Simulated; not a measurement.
The guess for TmSn4Br was made by a generator: species swapped into a database cell of TiVB4 (P6/mmm, No. 191), with Tm on the Ti sites, Br on the V sites and Sn on the B sites. The dimensions are guesses.

```
CELL_PARAMETERS angstrom
4.28209 0.00000 0.00000
-2.14105 3.70840 0.00000
0.00000 0.00000 8.90161
ATOMIC_POSITIONS crystal
Tm 0.00000 0.00000 0.00000
Sn 0.33333 0.66667 0.74327
Sn 0.33333 0.66667 0.25673
Sn 0.66667 0.33333 0.74327
Sn 0.66667 0.33333 0.25673
Br 0.00000 0.00000 0.50000
```

Computed with DFT PBE, scalar-relativistic, plane waves, PAW, and for the lanthanide a 4f-in-core norm-conserving potential. Cutoff 690 eV, Gaussian smearing, Γ-centred meshes. Cell and atoms relax first on a coarse mesh, the cell is then made exact in the group found at 0.06 to 0.08 Å, and last on a converged mesh; the steps can't lower the symmetry of their start. No spin polarisation.

A guess keeps its type if space group and coordination stay and the shape of the cell changes little (axis ratios within about 15 %, angles within 6°); the volume may change.

Question: Does it keep its structure type, or change into something else?

Answer: It doesn't keep its type. The symmetry stays P6/mmm (No. 191). The volume per atom grows by 13.4 %, from 23.6 to 26.7 Å³. The shortest distance goes from 2.47 Å (Sn–Sn) to 3.05 Å (Tm–Br and Sn–Sn). The ratio c/a of the conventional cell changes by a factor of 0.53. Counting neighbours within 15 % of an atom's shortest distance, the start has Br 12, Sn 3, Tm 12 and the end Br 2, Sn 5, Tm 2. In detail, at the end around Tm lie 2 Br at 3.06 Å and 12 Sn at 3.53 Å; Sn has 5 Sn at 3.05–3.18 Å, 3 Br at 3.53 Å and 3 Tm at 3.53 Å; Br is surrounded by 2 Tm at 3.06 Å and 12 Sn at 3.53 Å.

```cif
data_structure
_symmetry_space_group_name_H-M 'P6/mmm'
_symmetry_Int_Tables_number 191
_cell_length_a 5.5029
_cell_length_b 5.5029
_cell_length_c 6.1114
_cell_angle_alpha 90.000
_cell_angle_beta 90.000
_cell_angle_gamma 120.000
_cell_volume 160.27
loop_
_atom_site_label
_atom_site_type_symbol
_atom_site_symmetry_multiplicity
_atom_site_Wyckoff_symbol
_atom_site_fract_x
_atom_site_fract_y
_atom_site_fract_z
_atom_site_occupancy
Tm1 Tm 1 a 0.00000 0.00000 0.00000 1
Sn1 Sn 4 h 0.33333 0.66667 0.74989 1
Br1 Br 1 b 0.00000 0.00000 0.50000 1
```

The last run used a 6×6×6 mesh for its 6-atom cell and Gaussian smearing of 0.10 eV. With its atoms moved at random it went lower on a coarse mesh, which no converged run confirmed.

The lanthanide is trivalent by construction, without f bands, f moments or other valences.

Run times: 3 of the runs behind this (inputs of 6 atoms; 1 unconverged or failed) lasted 38 to 58 s of wall time each, on one thread of AMD EPYC 9R45 (Zen 5). Launch command: `dft run input.yaml --threads 1 --pin off --max-ram 2816MiB --backend cpu --events-out ev --progress --plain --runs-dir out`. The hosts were shared, so the times are rough. The program was a development build.
